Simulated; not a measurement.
Runs of the program on YCu. It takes space group Fm-3m (No. 225, cubic). Conventional cell: a = 5.756 Å, b = 5.756 Å, c = 5.756 Å, α = 90.00°, β = 90.00°, γ = 90.00°. Y (site symmetry m-3m) has 6 Cu at 2.88 Å as nearest neighbours. Cu (site symmetry m-3m) has 6 Y at 2.88 Å as nearest neighbours. The cell was built by a generator and needn't be a form met in nature.

```csv
level,spin,cell,k mesh,target pressure (GPa),gap on the mesh (eV),pressure (GPa),relaxed volume (Å³/atom)
PBEsol,off,relaxed to 5 GPa,8 × 8 × 8,5,none,5.0,-
PBEsol,off,relaxed to 30 GPa,8 × 8 × 8,30,none,30.0,-
PBEsol,off,relaxed to 20 GPa,8 × 8 × 8,20,none,20.0,-
PBE,"SOC, no magnetisation",relaxed,6 × 6 × 6,-,none,0.0,(a)
PBEsol,off,relaxed,8 × 8 × 8,-,none,0.0,22.73
PBEsol,off,relaxed to 10 GPa,8 × 8 × 8,10,none,10.0,-
PBEsol,off,relaxed to 2 GPa,8 × 8 × 8,2,none,2.0,-
```

Alike in all rows: task relaxation of cell and atoms; potentials or basis built-in PAW; cutoff (eV) 420; smearing fermi-dirac 0.05 eV.

Q: Estimate the missing entries.

A: (a) 23.80.

Caveats: the plane-wave basis is chosen anew once the cell has moved, so the energies of steps on either side of that aren't comparable; the PAW data sets come from PBE, with cores solved anew for the run's functional, which leaves a small shift of forces and pressure (some runs); the volume moved by over 15 % (some runs).

A k mesh can miss the band edges, and rows without SOC leave out spin-orbit coupling on Y.

A gap of «none» marks a metal or a gap under the smearing width.

Wall-clock times with 2 atoms in the input: PBEsol cell relaxation (6 runs), 3.5 to 4.1 s each; PBE cell relaxation with spin-orbit coupling, 11 s. They ran on 2 threads of Intel Xeon Platinum 8488C (Sapphire Rapids). Launch command: `dft run input.yaml --threads 2 --pin off --max-ram 5632MiB --backend cpu --events-out ev --progress --plain --runs-dir out`. Each time covers all that its run computed. The hosts were shared, and the program was a development build.
